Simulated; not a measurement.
# ThSi2 (AlB2 type): zero-pressure volume and bulk modulus with BLYP

Aim: take the cell of ThSi2 (AlB2 type) to zero pressure with BLYP, then fit an equation of state.

Method: DFT BLYP, scalar-relativistic, plane waves, PAW.

15 further runs of the same task are left out: 15 set aside as unsound or not needed.

### Step 1. The structure to begin with

It takes space group P6/mmm (No. 191, hexagonal). The conventional cell has a = 4.124 Å, b = 4.124 Å, c = 4.150 Å, α = 90.00°, β = 90.00°, γ = 120.00°. Th (site symmetry 6/mmm) is surrounded by 12 Si at 3.16 Å. Around Si (site symmetry -6m2) lie 3 Si at 2.38 Å and 6 Th at 3.16 Å.

Coordinates:

```cif
data_structure
_symmetry_space_group_name_H-M 'P6/mmm'
_symmetry_Int_Tables_number 191
_cell_length_a 4.1243
_cell_length_b 4.1243
_cell_length_c 4.1495
_cell_angle_alpha 90.000
_cell_angle_beta 90.000
_cell_angle_gamma 120.000
_cell_volume 61.13
loop_
_atom_site_label
_atom_site_type_symbol
_atom_site_symmetry_multiplicity
_atom_site_Wyckoff_symbol
_atom_site_fract_x
_atom_site_fract_y
_atom_site_fract_z
_atom_site_occupancy
Th1 Th 1 a 0.00000 0.00000 0.00000 1
Si1 Si 2 d 0.33333 0.66667 0.50000 1
```

At PBE, an earlier run found 0.37 GPa for this cell of 20.375 Å³/atom (8×8×6 mesh), a metal on this mesh.

### Step 2. At the given cell

The input, input.yaml:

```yaml
crystal:
  lattice:
    - [4.1242634315, 0.0, 0.0]
    - [-2.0621317158, 3.5717169035, 0.0]
    - [0.0, 0.0, 4.1495172759]
  atoms:
    - { symbol: Th, position: [0.0, 0.0, 0.0] }
    - { symbol: Si, position: [0.3333333333, 0.6666666667, 0.5] }
    - { symbol: Si, position: [0.6666666667, 0.3333333333, 0.5] }
basis:
  ecutwfc: 420
  ecutrho_ratio: 4
kpoints:
  mp_grid: { grid: [8, 8, 6] }
hamiltonian:
  xc: blyp
scf:
  occupations: { method: gaussian, width: 0.05 }
output:
  forces: true
  stress: true
  eigenvalues: true
relax:
  f_tol: 0.02
  max_steps: 40
  cell: { stress_tol: 0.2, fix: [volume] }
```

On the command line:

```bash
> dft run input.yaml --threads 4 --pin off --max-ram 6144MiB --backend cpu --events-out ev --progress --plain --runs-dir out
```

The log of the run (excerpt; [...] marks lines left out):

```text
Warning: RAYON_NUM_THREADS=4 ignored (pool sized by the plan → 4); use --threads N
[...]
Pseudopotentials: kind: paw
Pseudopotential: Th, paw, valence charge 12, recommended cutoff 420 eV (normal), Th.paw
Pseudopotential: Si, paw, valence charge 4, recommended cutoff 420 eV (normal), Si.paw
Functional definition: BLYP
[...]
Crystal: 3 atoms, lattice volume = 61.125 Å³
Basis set: ecut = 420 eV, 1177 PW (Γ), exchange–correlation on 60×60×60 points (8 copies of the dense FFT grid, shifted against one another)
Bands: 14, of which v1, the nominal top of the filled ones, is band 10 counted from 1 (9 counted from 0)
Symmetry: 24 space group operations
Space group: P6/mmm (ITA 191), of the structure as read, at distance tolerance 3.9e-5 Å
k-points: 40 of 384
[...]
SCF iter   1: F=—  HF=-14545.426816 eV  |F-HF|=—  |Δ(HF+E_count)|=         —  Δρ=7.92e-3  dr2=7.25e-2  ethr=1.77e-3  ⟨swp⟩=5.2  Hψ=3230  notcnv=0
[...]
relax step   1: F+E_penalty+E_count = -14545.40624554 eV  Δ(F+E_penalty+E_count) = +0.000e0 eV  max|allowed force component| = 2.837e-16 eV/Å  Δτ_max = 0.0000 Å  P = +6.236 GPa  Ω = 61.125 Å³  fix = [volume]  reactions: volume +6.236 GPa  (7 SCF iters, dr2 threshold 1.00e-7 eV, accepted)
[...]
SCF converged after 4 iterations
Free energy (F): -14545.406915 eV
[...]
E sigma→0 (E₀):  -14545.406281 eV
Entropy (-TS):   -0.001269 eV (-0.423 meV/atom)
Fermi energy:    13.711104 eV
[...]
--- Forces (eV/Å), atoms counted from 1 ---
  atom   1  Th    -0.00000000     0.00000000     0.00000000
  atom   2  Si    -0.00000000     0.00000000     0.00000000
  atom   3  Si     0.00000000    -0.00000000    -0.00000000
[...]
--- Stress (GPa, compression-positive) ---
        6.214349      -0.000000      -0.000000
       -0.000000       6.214349      -0.000000
       -0.000000      -0.000000       6.218819
  P = ⅓ Tr σ = 6.2158 GPa (62.158 kbar)
--- Band table (eV; the first three rows and the last of 40) ---
  k-point 0: bands = ["-25.8752", "-3.8201", "-3.6219", "-3.6219", "1.9426", "10.2849", "10.2849", "11.6605", "11.7156", "11.8158", "14.0894", "14.0894", "15.4031", "15.4031"]
[...]
--- Relaxed structure (2 steps of the walk, 2 accepted, 1 SCFs on fresh bases) ---
  F+E_penalty+E_count = -14545.40691518 eV   max|allowed force component| = 1.727e-16 eV/Å   (the final SCF, on the basis selected at the relaxed cell)
  cell:  # Å, volume = 61.1253 Å³
    - [4.115252514278016, 2.8804519013650174e-11, 2.3524839629756834e-34]
    - [-2.057626257163953, 3.563913220338142, -3.031087498193926e-35]
    - [2.366888780955613e-34, 1.0143809061238343e-34, 4.167709060104951]
  atoms:
    - { symbol: Th, position: [1.378996801527872e-34, 5.991298352678667e-36, 9.830605217652533e-36] }
    - { symbol: Si, position: [0.3333333333333333, 0.6666666666666667, 0.5] }
    - { symbol: Si, position: [0.6666666666666666, 0.3333333333333333, 0.5] }
```

Run time: 2.5 s. Hardware: 4 threads of Arm Neoverse V1, shared host; peak memory 0.39 GiB.

How the relaxation went:

```csv
step,energy from step 1 (meV/atom),largest force component (eV/Å),pressure (GPa),volume (Å³/atom)
1,0.0,0.000,6.24,20.375
2,-0.2,0.000,6.22,20.375
3,-0.2,0.000,6.22,20.375
```

Step 1 is the start. Step 3 repeats the geometry before it on a plane-wave basis chosen anew for the final cell, which leaves the energy as it was.

In short: volume 20.375 Å³/atom, pressure 6.22 GPa, a metal on this mesh.

### Step 3. Stepping to 21.219 Å³/atom

input.yaml: that of step 2 with these lines changed.

```diff
@@ -2,5 +2,5 @@
   lattice:
-    - [4.1242634315, 0.0, 0.0]
-    - [-2.0621317158, 3.5717169035, 0.0]
-    - [0.0, 0.0, 4.1495172759]
+    - [4.1713288013, 0.0, 0.0]
+    - [-2.0856644007, 3.6124767095, 0.0]
+    - [0.0, 0.0, 4.2245001437]
   atoms:
@@ -23,4 +23,4 @@
 relax:
-  f_tol: 0.02
+  f_tol: 0.04
   max_steps: 40
-  cell: { stress_tol: 0.2, fix: [volume] }
+  cell: { stress_tol: 0.4, fix: [volume] }
```

On the command line:

```bash
> dft run input.yaml --threads 4 --pin off --max-ram 6144MiB --backend cpu --events-out ev --progress --plain --runs-dir out
```

The log of the run (excerpt; [...] marks lines left out):

```text
Warning: RAYON_NUM_THREADS=4 ignored (pool sized by the plan → 4); use --threads N
[...]
[... 4 set-up lines as earlier in the session ...]
[...]
Crystal: 3 atoms, lattice volume = 63.658 Å³
Basis set: ecut = 420 eV, 1197 PW (Γ), exchange–correlation on 60×60×60 points (8 copies of the dense FFT grid, shifted against one another)
Bands: 14, of which v1, the nominal top of the filled ones, is band 10 counted from 1 (9 counted from 0)
[... 1 set-up line as earlier in the session ...]
Space group: P6/mmm (ITA 191), of the structure as read, at distance tolerance 4.0e-5 Å
k-points: 40 of 384
[...]
SCF iter   1: F=—  HF=-14545.492768 eV  |F-HF|=—  |Δ(HF+E_count)|=         —  Δρ=8.18e-3  dr2=8.61e-2  ethr=1.77e-3  ⟨swp⟩=5.2  Hψ=3199  notcnv=0
[...]
--- Stress (GPa, compression-positive) ---
        1.878834       0.000000       0.000000
       -0.000000       1.878834       0.000000
        0.000000       0.000000       1.743489
  P = ⅓ Tr σ = 1.8337 GPa (18.337 kbar)
--- Band table (eV; the first three rows and the last of 40) ---
  k-point 0: bands = ["-26.6200", "-4.5170", "-4.3569", "-4.3569", "1.5664", "9.8066", "9.8066", "11.0178", "11.0707", "11.3313", "13.4949", "13.4949", "14.7360", "14.7360"]
[...]
--- Relaxed structure (1 steps of the walk, 1 accepted, 1 SCFs on fresh bases) ---
  F+E_penalty+E_count = -14545.46920167 eV   max|allowed force component| = 3.331e-16 eV/Å   (the final SCF, on the basis selected at the relaxed cell)
  cell:  # Å, volume = 63.6583 Å³
    - [4.171328801321078, 2.886739846395265e-11, 0.0]
    - [-2.0856644006855394, 3.6124767094673116, 0.0]
    - [0.0, 0.0, 4.2245001437]
  atoms:
    - { symbol: Th, position: [0.0, 0.0, 0.0] }
    - { symbol: Si, position: [0.33333333333333326, 0.6666666666666666, 0.49999999999999994] }
    - { symbol: Si, position: [0.6666666666666665, 0.33333333333333326, 0.49999999999999994] }
```

Wall time 1.9 s (4 threads of Arm Neoverse V1, shared host); peak memory 0.39 GiB.

Step by step:

```csv
step,energy from step 1 (meV/atom),largest force component (eV/Å),pressure (GPa),volume (Å³/atom)
1,0.0,0.000,1.83,21.219
2,0.0,0.000,1.83,21.219
```

Step 1 is the start. Step 2 repeats the geometry before it on a plane-wave basis chosen anew for the final cell, which leaves the energy as it was.

This gives: volume 21.219 Å³/atom, pressure 1.83 GPa, metallic.

### Step 4. Stepping to 21.637 Å³/atom

input.yaml: that of step 3 with these lines changed.

```diff
@@ -2,5 +2,5 @@
   lattice:
-    - [4.1713288013, 0.0, 0.0]
-    - [-2.0856644007, 3.6124767095, 0.0]
-    - [0.0, 0.0, 4.2245001437]
+    - [4.1984894707, 0.0, 0.0]
+    - [-2.0992447354, 3.6359985391, 0.0]
+    - [0.0, 0.0, 4.2520070263]
   atoms:
@@ -23,4 +23,4 @@
 relax:
-  f_tol: 0.04
+  f_tol: 0.01
   max_steps: 40
-  cell: { stress_tol: 0.4, fix: [volume] }
+  cell: { stress_tol: 0.1, fix: [volume] }
```

On the command line:

```bash
> dft run input.yaml --threads 4 --pin off --max-ram 6144MiB --backend cpu --events-out ev --progress --plain --runs-dir out
```

The log of the run (excerpt; [...] marks lines left out):

```text
Warning: RAYON_NUM_THREADS=4 ignored (pool sized by the plan → 4); use --threads N
[...]
[... 4 set-up lines as earlier in the session ...]
[...]
Crystal: 3 atoms, lattice volume = 64.910 Å³
Basis set: ecut = 420 eV, 1233 PW (Γ), exchange–correlation on 60×60×60 points (8 copies of the dense FFT grid, shifted against one another)
Bands: 14, of which v1, the nominal top of the filled ones, is band 10 counted from 1 (9 counted from 0)
[... 2 set-up lines as earlier in the session ...]
k-points: 40 of 384
[...]
SCF iter   1: F=—  HF=-14545.501166 eV  |F-HF|=—  |Δ(HF+E_count)|=         —  Δρ=8.27e-3  dr2=9.25e-2  ethr=1.77e-3  ⟨swp⟩=5.3  Hψ=3188  notcnv=0
[...]
        0.000000       0.020459       0.000000
       -0.000000       0.000000       0.021872
  P = ⅓ Tr σ = 0.0209 GPa (0.209 kbar)
--- Band table (eV; the first three rows and the last of 40) ---
  k-point 0: bands = ["-26.9711", "-4.8431", "-4.7055", "-4.7055", "1.3992", "9.5774", "9.5774", "10.6691", "10.8094", "11.1088", "13.2134", "13.2134", "14.4213", "14.4213"]
[...]
--- Relaxed structure (2 steps of the walk, 2 accepted, 1 SCFs on fresh bases) ---
  F+E_penalty+E_count = -14545.47635581 eV   max|allowed force component| = 4.441e-16 eV/Å   (the final SCF, on the basis selected at the relaxed cell)
  cell:  # Å, volume = 64.9099 Å³
    - [4.201807752854589, 2.889033557759294e-11, -6.13520777517217e-20]
    - [-2.100903876452314, 3.638872255776035, 3.0676038876225247e-20]
    - [-6.213412407025548e-20, -1.086749893833657e-33, 4.245293826310706]
  atoms:
    - { symbol: Th, position: [-8.03957427875862e-36, -5.885376843223923e-36, -9.055679078826712e-72] }
    - { symbol: Si, position: [0.33333333333333337, 0.6666666666666667, 0.5] }
    - { symbol: Si, position: [0.6666666666666666, 0.33333333333333337, 0.5] }
```

Wall time 3 s (4 threads of Arm Neoverse V1, shared host); peak memory 0.4 GiB.

The steps of the relaxation:

```csv
step,energy from step 1 (meV/atom),largest force component (eV/Å),pressure (GPa),volume (Å³/atom)
1,0.0,0.000,0.01,21.637
2,0.0,0.000,0.02,21.637
3,0.0,0.000,0.02,21.637
```

Step 1 is the start. Step 3 repeats the geometry before it on a plane-wave basis chosen anew for the final cell, which leaves the energy as it was. The run keeps the 24 symmetry operations that it found, so it can't reach a distortion that breaks them.

Result: volume 21.637 Å³/atom, pressure 0.02 GPa, metallic.

### Step 5. Volume × 0.98 of the new zero

input.yaml: that of step 4 with these lines changed.

```diff
@@ -2,5 +2,5 @@
   lattice:
-    - [4.1984894707, 0.0, 0.0]
-    - [-2.0992447354, 3.6359985391, 0.0]
-    - [0.0, 0.0, 4.2520070263]
+    - [4.1736068511, 0.0, 0.0]
+    - [-2.0868034256, 3.6144495585, 0.0]
+    - [0.0, 0.0, 4.2168010629]
   atoms:
```

On the command line:

```bash
> dft run input.yaml --threads 4 --pin off --max-ram 6144MiB --backend cpu --events-out ev --progress --plain --runs-dir out
```

The log of the run (excerpt; [...] marks lines left out):

```text
Warning: RAYON_NUM_THREADS=4 ignored (pool sized by the plan → 4); use --threads N
[...]
[... 4 set-up lines as earlier in the session ...]
[...]
Crystal: 3 atoms, lattice volume = 63.612 Å³
Basis set: ecut = 420 eV, 1197 PW (Γ), exchange–correlation on 60×60×60 points (8 copies of the dense FFT grid, shifted against one another)
Bands: 14, of which v1, the nominal top of the filled ones, is band 10 counted from 1 (9 counted from 0)
[... 2 set-up lines as earlier in the session ...]
k-points: 40 of 384
[...]
SCF iter   1: F=—  HF=-14545.492089 eV  |F-HF|=—  |Δ(HF+E_count)|=         —  Δρ=8.17e-3  dr2=8.57e-2  ethr=1.77e-3  ⟨swp⟩=5.3  Hψ=3210  notcnv=0
[...]
--- Stress (GPa, compression-positive) ---
        1.867952      -0.000000       0.000000
       -0.000000       1.867952       0.000000
        0.000000       0.000000       2.005271
  P = ⅓ Tr σ = 1.9137 GPa (19.137 kbar)
--- Band table (eV; the first three rows and the last of 40) ---
  k-point 0: bands = ["-26.6063", "-4.5009", "-4.3459", "-4.3459", "1.5788", "9.8080", "9.8080", "11.0116", "11.0930", "11.3455", "13.5024", "13.5024", "14.7493", "14.7493"]
[...]
--- Relaxed structure (1 steps of the walk, 1 accepted, 1 SCFs on fresh bases) ---
  F+E_penalty+E_count = -14545.46866262 eV   max|allowed force component| = 1.234e-16 eV/Å   (the final SCF, on the basis selected at the relaxed cell)
  cell:  # Å, volume = 63.6117 Å³
    - [4.173606851122299, 2.8867614424678254e-11, 0.0]
    - [-2.086803425586149, 3.6144495584662546, 0.0]
    - [0.0, 0.0, 4.2168010629]
  atoms:
    - { symbol: Th, position: [0.0, 0.0, 0.0] }
    - { symbol: Si, position: [0.3333333333333332, 0.6666666666666665, 0.49999999999999994] }
    - { symbol: Si, position: [0.6666666666666665, 0.33333333333333326, 0.49999999999999994] }
```

Wall time 2 s (4 threads of Arm Neoverse V1, shared host); peak memory 0.39 GiB.

The steps of the relaxation:

```csv
step,energy from step 1 (meV/atom),largest force component (eV/Å),pressure (GPa),volume (Å³/atom)
1,0.0,0.000,1.91,21.204
2,0.0,0.000,1.91,21.204
```

Step 1 is the start. Step 2 repeats the geometry before it on a plane-wave basis chosen anew for the final cell, which leaves the energy as it was. The run keeps the 24 symmetry operations that it found, so it can't reach a distortion that breaks them.

In short: volume 21.204 Å³/atom, pressure 1.91 GPa, metallic.

(Part 1 of 2 ends here.)
